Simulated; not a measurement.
**Energy ranking of Sr₂PrF₃ structures**

These are results of an electronic-structure code, DFT PBE, scalar-relativistic, plane waves, PAW, and for the lanthanide a 4f-in-core norm-conserving potential, not measurements. All cells share a 660 eV cutoff and Γ-centred k meshes spaced at most about 0.3 Å⁻¹ (about 0.25 or finer for metals, 2π included). No spin polarisation.

Energies over the elements count from the elements' standard structures at the same level (F₂ as a molecule), with no fitted energy shifts.

These are static total energies at zero pressure. The comparison covers the computed candidates alone. The k mesh leaves some 4 meV/atom of noise in the energy of each metallic cell.

Invented guesses were relaxed alike, and ends that match in structure were merged. ΔE counts from the first row. Coordination counts F atoms around Pr and Sr (those within 1.25 times the shortest such distance or 1.15 times the sum of covalent radii, 1.27 where that leaves under three; a plus sign parts nearer from farther groups; the shortest distance is added where it exceeds 1.18 times the sum of covalent radii). The ends were matched against large subsets of the Crystallography Open Database and the Materials Project, so a missing match doesn't prove that a structure is unreported.

| # | reached from | type and space group | atoms | Å³/atom | coordination | ΔE (meV/atom) | gap on mesh (eV) | in databases |
| --- | --- | --- | --- | --- | --- | --- | --- | --- |
| 1 | Er2Mg3Ru type (P4/mmm) | P4/mmm (No. 123) | 6 | 25.3 | Sr 1+4, Pr 2 from 3.6 Å | 0 | 0.00 | no match |
| 2 | random cell | P4/mmm (No. 123) | 6 | 49.1 | Sr 2, Pr 2 | 364 | 0.00 | no match |
| 3 | SmB2Rh3 type (P6/mmm) | P6/mmm (No. 191) | 6 | 23.1 | Sr 6, Pr 12 from 3.8 Å | 370 | 0.00 | no match |

The lowest: Space group P4/mmm (No. 123), tetragonal, a = 3.603 Å, c = 11.678 Å. Sr has 1 F at 2.28 Å, 4 F at 2.55 Å, 4 Sr at 3.60 Å, 4 F at 4.27 Å and 4 Pr at 4.37 Å; Pr has 4 Pr at 3.60 Å, 2 F at 3.63 Å and 8 Sr at 4.37 Å; F on a site of symmetry 4mm is surrounded by 4 Sr at 2.55 Å, 4 F at 3.38 Å, 4 F at 3.60 Å and 1 Pr at 3.63 Å; F on a site of symmetry 4/mmm has 2 Sr at 2.28 Å. Its energy over the elements is −2.61 eV/atom. Whether it is stable depends on the other phases of the system, which aren't compared here. An observed structure of this formula, if there is one, may be missing.

```cif
data_structure
_symmetry_space_group_name_H-M 'P 1'
_symmetry_Int_Tables_number 1
_cell_length_a 3.6031
_cell_length_b 3.6031
_cell_length_c 11.6778
_cell_angle_alpha 90.000
_cell_angle_beta 90.000
_cell_angle_gamma 90.000
_cell_volume 151.60
loop_
_atom_site_label
_atom_site_type_symbol
_atom_site_fract_x
_atom_site_fract_y
_atom_site_fract_z
_atom_site_occupancy
Sr1 Sr 0.50000 0.50000 0.69563 1
Sr2 Sr 0.50000 0.50000 0.30437 1
Pr1 Pr 0.00000 0.00000 0.00000 1
F1 F 0.00000 0.00000 0.68957 1
F2 F 0.00000 0.00000 0.31043 1
F3 F 0.50000 0.50000 0.50000 1
```

The second: Space group P4/mmm (No. 123), tetragonal, a = 8.017 Å, c = 4.580 Å. Sr has 2 F at 2.29 Å and 2 Pr at 4.01 Å; Pr is surrounded by 2 F at 2.29 Å and 4 Sr at 4.01 Å; F on a site of symmetry 4/mmm has 2 Pr at 2.29 Å; around F on a site of symmetry mmm lie 2 Sr at 2.29 Å. Counting F atoms around Pr and Sr, the first has Sr 1+4, Pr 2 from 3.6 Å and the second has Sr 2, Pr 2. Cells relaxed within their symmetry can be saddle points. Some candidate types were left out of the draw beforehand, so a known form may be missing.

The lanthanide is trivalent by construction, without f bands, f moments or other valences. The reference runs of the other elements, and any phases without the lanthanide, used 420 eV, which shifts energies against them by under 10 meV/atom. The lanthanide's reference is the lowest of its hcp, dhcp and fcc cells.
